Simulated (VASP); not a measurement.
Crystal: Sb2Se5.

```xyz
7
Lattice="-4.0120 4.0120 3.4121 4.0120 -4.0120 3.4121 4.0120 4.0120 -3.4121" Properties=species:S:1:pos:R:3 pbc="T T T"
Sb    4.0120    0.0000    1.7061
Sb    0.0000    4.0120    1.7061
Se    1.4300    5.3884    0.0000
Se    2.5820   -1.3764    3.4121
Se    1.3764    2.5820    3.4121
Se    2.6356    1.4300    0.0000
Se    0.0000    0.0000    0.0000
```

The cell was built by a generator and needn't be a form met in nature.

```yaml
Program: VASP 6.6.1
Task: relaxation of cell and atoms
Functional: PBE
Potentials_or_basis: VASP PAW PBE potentials, release 64 (Sb, Se)
Cutoff: 520 eV
k_mesh: 3 × 3 × 3
Occupations: gaussian, width 0.15 eV
Spin: no spin polarisation
```

At the start: pressure 3.7 GPa; volume 31.38 Å³/atom.

Q: Where does the relaxation end?

A: Over 16 steps the energy falls by 237.7 meV/atom and the volume is 28.51 Å³/atom (-9.1 %); space group I4/m (No. 87, to 0.05 Å).

Step by step:
| step | energy change (eV) | largest force (eV/Å) | pressure (GPa) | volume (Å³) |
| --- | --- | --- | --- | --- |
| 1 | 0.0000 | 1.6425 | 3.66 | 219.69 |
| 2 | -0.6511 | 0.8281 | -2.06 | 243.07 |
| 3 | -0.6534 | 0.8106 | -2.28 | 244.64 |
| 4 | -1.1789 | 0.6450 | -2.43 | 237.73 |
| 5 | -1.5103 | 0.1153 | -1.88 | 228.99 |
| 6 | -1.5183 | 0.0562 | -1.69 | 227.45 |
| 7 | -1.5579 | 0.4276 | 1.15 | 213.07 |
| 8 | -1.5752 | 0.2556 | 0.13 | 217.97 |
| 9 | -1.5934 | 0.2186 | 0.02 | 216.85 |
| 10 | -1.6085 | 0.1917 | -0.09 | 214.44 |
| 11 | -1.6255 | 0.1065 | -0.22 | 212.77 |
| 12 | -1.6438 | 0.1051 | -0.48 | 208.80 |
| 13 | -1.6468 | 0.2043 | 0.76 | 201.63 |
| 14 | -1.6511 | 0.1471 | 0.25 | 204.66 |
| 15 | -1.6603 | 0.0993 | 0.22 | 202.66 |
| 16 | -1.6636 | 0.0234 | 0.26 | 199.59 |

Final structure:
```
CELL_PARAMETERS angstrom
-3.62976 3.62976 3.78733
3.62976 -3.62976 3.78733
3.62976 3.62976 -3.78733
ATOMIC_POSITIONS crystal
Sb 0.25000 0.75000 0.50000
Sb 0.75000 0.25000 0.50000
Se 0.70257 0.20956 0.91213
Se 0.29743 0.79044 0.08787
Se 0.79044 0.70257 0.49301
Se 0.20956 0.29743 0.50699
Se 0.00000 0.00000 0.00000
```

Caveat: the k mesh is coarse (spacing up to 0.40 Å⁻¹), so the values aren't converged.

The PBE cell relaxation behind this (7 atoms in its input) took 3.3 min of wall time on one MPI rank of Intel Xeon Platinum 8488C (Sapphire Rapids). The command was `mpirun -np 1 vasp_std > vasp.out`. The host was shared with other jobs.
